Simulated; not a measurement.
Theory: DFT PBE, scalar-relativistic, plane waves, PAW. All cells share a 420 eV cutoff and Γ-centred k meshes spaced at most about 0.3 Å⁻¹ (about 0.25 or finer for metals, 2π included). No spin polarisation.

Temperature and zero-point effects are left out.

Question: Order these relaxed structures of CdSe₃S by energy, lowest first, with the energy over the lowest of them.
A.

```cif
data_structure
_symmetry_space_group_name_H-M 'P-6m2'
_symmetry_Int_Tables_number 187
_cell_length_a 4.2776
_cell_length_b 4.2776
_cell_length_c 8.8057
_cell_angle_alpha 90.000
_cell_angle_beta 90.000
_cell_angle_gamma 120.000
_cell_volume 139.54
loop_
_atom_site_label
_atom_site_type_symbol
_atom_site_symmetry_multiplicity
_atom_site_Wyckoff_symbol
_atom_site_fract_x
_atom_site_fract_y
_atom_site_fract_z
_atom_site_occupancy
Cd1 Cd 1 a 0.00000 0.00000 0.00000 1
Se1 Se 2 h 0.33333 0.66667 0.85218 1
Se2 Se 1 b 0.00000 0.00000 0.50000 1
S1 S 1 f 0.66667 0.33333 0.50000 1
```

B.

```cif
data_structure
_symmetry_space_group_name_H-M 'Pm-3m'
_symmetry_Int_Tables_number 221
_cell_length_a 4.8990
_cell_length_b 4.8990
_cell_length_c 4.8990
_cell_angle_alpha 90.000
_cell_angle_beta 90.000
_cell_angle_gamma 90.000
_cell_volume 117.58
loop_
_atom_site_label
_atom_site_type_symbol
_atom_site_symmetry_multiplicity
_atom_site_Wyckoff_symbol
_atom_site_fract_x
_atom_site_fract_y
_atom_site_fract_z
_atom_site_occupancy
Cd1 Cd 1 a 0.00000 0.00000 0.00000 1
Se1 Se 3 c 0.00000 0.50000 0.50000 1
S1 S 1 b 0.50000 0.50000 0.50000 1
```

C.

```cif
data_structure
_symmetry_space_group_name_H-M 'P4mm'
_symmetry_Int_Tables_number 99
_cell_length_a 4.2269
_cell_length_b 4.2269
_cell_length_c 8.5641
_cell_angle_alpha 90.000
_cell_angle_beta 90.000
_cell_angle_gamma 90.000
_cell_volume 153.01
loop_
_atom_site_label
_atom_site_type_symbol
_atom_site_symmetry_multiplicity
_atom_site_Wyckoff_symbol
_atom_site_fract_x
_atom_site_fract_y
_atom_site_fract_z
_atom_site_occupancy
Cd1 Cd 1 a 0.00000 0.00000 0.08477 1
Se1 Se 1 b 0.50000 0.50000 0.08411 1
Se2 Se 2 c 0.00000 0.50000 0.49137 1
S1 S 1 b 0.50000 0.50000 0.61628 1
```

Answer: A (0 meV/atom), C (78 meV/atom), B (162 meV/atom). Forms: A P-6m2; C P4mm; B antiperovskite type, Pm-3m. Counting Cd or Se atoms around S (for each partner element, those within 1.25 times its shortest distance or 1.15 times the sum of covalent radii, where it is the nearest in units of that sum or under 1.3): A has S 3; C has S 4; B has S 6. A holds Se–Se pairs (shortest 2.60 Å) (bonds between like non-metal atoms; other contacts aren't counted). All come from invented guesses. The lowest form computed isn't among them: it has space group P4mm (No. 99), 28.4 Å³/atom and lies 9 meV/atom below the best shown. Even the lowest of the cells shown lies +0.24 eV/atom against the elements.

No dispersion correction is applied, so the spacing and binding between layers, chains or molecules are poorly described (P-6m2, P4mm), and this can change margins and order among such cells. Cells relaxed within their symmetry can be saddle points. Some candidate types were left out of the draw beforehand, so a known form may be missing.
